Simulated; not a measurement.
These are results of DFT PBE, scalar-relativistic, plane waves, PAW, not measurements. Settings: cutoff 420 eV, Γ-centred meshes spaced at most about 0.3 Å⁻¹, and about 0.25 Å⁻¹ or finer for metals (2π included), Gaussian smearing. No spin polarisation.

Temperature and zero-point effects are left out.

Problem. Order these relaxed structures of Ge4S3 by energy, lowest first, with the energy over the lowest of them.
A. Space group P-43m (No. 215), cubic, a = 5.340 Å. Around Ge lie 3 S at 2.53 Å and 3 Ge at 2.95 Å; S has 4 Ge at 2.53 Å.
B. Space group Amm2 (No. 38), orthorhombic, a = 9.141 Å, b = 5.978 Å, c = 10.138 Å. Ge is surrounded by 1 S at 2.31 Å, 1 S at 2.54 Å and 2 Ge at 2.67–2.70 Å; S on a site of symmetry m is surrounded by 2 Ge at 2.31 Å; S on a site of symmetry mm2 has 4 Ge at 2.54 Å.
C. Space group Pmm2 (No. 25), orthorhombic, a = 3.635 Å, b = 3.987 Å, c = 26.517 Å. Ge on its first site has 2 S at 2.34 Å and 2 Ge at 2.44 Å; Ge on its second site has 2 S at 2.30 Å and 2 Ge at 2.46 Å; Ge on its third site is surrounded by 4 Ge at 2.44–2.46 Å; S on its first site is surrounded by 2 Ge at 2.34 Å; 10 more sites not described.
D. Space group R-3m (No. 166), trigonal, a = 3.696 Å, c = 35.395 Å. Ge on its first site is surrounded by 6 S at 2.69 Å; Ge on its second site is surrounded by 3 S at 2.69 Å and 3 Ge at 2.92 Å; S on a site of symmetry 3m is surrounded by 6 Ge at 2.69 Å; around S on a site of symmetry -3m lie 6 Ge at 2.69 Å.
E. Space group Pm-3m (No. 221), cubic, a = 5.357 Å. Around Ge on a site of symmetry m-3m lie 6 S at 2.68 Å; Ge on a site of symmetry 4/mmm is surrounded by 4 S at 2.68 Å; around S lie 6 Ge at 2.68 Å.

Solution. C (0 meV/atom), D (65 meV/atom), A (84 meV/atom), B (107 meV/atom), E (125 meV/atom). Counting S atoms around Ge (those within 1.25 times the shortest such distance or 1.15 times the sum of covalent radii; a plus sign parts nearer from farther groups; the shortest distance is added where it exceeds 1.18 times the sum of covalent radii; a slash parts the counts of unlike sites): C has Ge 2/8 from 3.9 Å; D has Ge 3 from 2.7 Å/6 from 2.7 Å; A has Ge 3; B has Ge 1+1; E has Ge 4 from 2.7 Å/6 from 2.7 Å. C holds Ge–Ge nets (shortest 2.44 Å) (bonds between like non-metal atoms; other contacts aren't counted). All come from invented guesses.

For metals, differences of a few meV/atom aren't resolved. No dispersion correction is applied, so the spacing and binding between layers, chains or molecules are poorly described (Pmm2, Amm2), and this can change margins and order among such cells. Cells relaxed within their symmetry can be saddle points. Some candidate types were left out of the draw beforehand, so a known form may be missing.
